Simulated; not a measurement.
Stability checks on a candidate for NiPt₃

The cell was found from a structure generator's guess, not taken from experiment.

Theory: DFT PBE, scalar-relativistic, plane waves, PAW. Cutoff 420 eV, Γ-centred 16×16×6 mesh (4-atom cell), Gaussian smearing of 0.10 eV, collinear spin.

```cif
data_structure
_symmetry_space_group_name_H-M 'P4/mmm'
_symmetry_Int_Tables_number 123
_cell_length_a 2.7667
_cell_length_b 2.7667
_cell_length_c 7.5994
_cell_angle_alpha 90.000
_cell_angle_beta 90.000
_cell_angle_gamma 90.000
_cell_volume 58.17
loop_
_atom_site_label
_atom_site_type_symbol
_atom_site_symmetry_multiplicity
_atom_site_Wyckoff_symbol
_atom_site_fract_x
_atom_site_fract_y
_atom_site_fract_z
_atom_site_occupancy
Ni1 Ni 1 a 0.00000 0.00000 0.00000 1
Pt1 Pt 2 h 0.50000 0.50000 0.22955 1
Pt2 Pt 1 b 0.00000 0.00000 0.50000 1
```

The zero of energy is the elements' standard structures at the same level; no fitted shifts are applied.

**Question.** These tests were run: energy against the elements; phonons at Γ. What do they show?

**Answer.**

```
                       test                       result
energy against the elements                −0.05 eV/atom
               phonons at Γ  lowest optical mode 77 cm⁻¹
```

It fails none of these tests. Whether a mixture of other phases lies lower isn't tested here. Phonons away from Γ weren't computed.

Spin–orbit coupling, which can matter for Pt, is left out. Another magnetic order may lie lower. The run for the phonons used a 16×16×6 k mesh and Gaussian smearing of 0.20 eV. The cell carries site moments Ni 0.9; Pt 0.3 (×2), 0.2 μB.

Wall-clock times, where recorded: PBE single point (4 atoms), 4.5 s; PBE cell relaxation (2 runs, 4 atoms), 18 s to 2.5 min each; PBE phonon run, 18 min. They ran on one thread of AMD EPYC 9R45 (Zen 5). Launch command: `dft run input.yaml --threads 1 --pin off --max-ram 2560MiB --backend cpu --events-out ev --progress --plain --runs-dir out`. Each time covers all that its run computed. The hosts were shared, and the program was a development build.
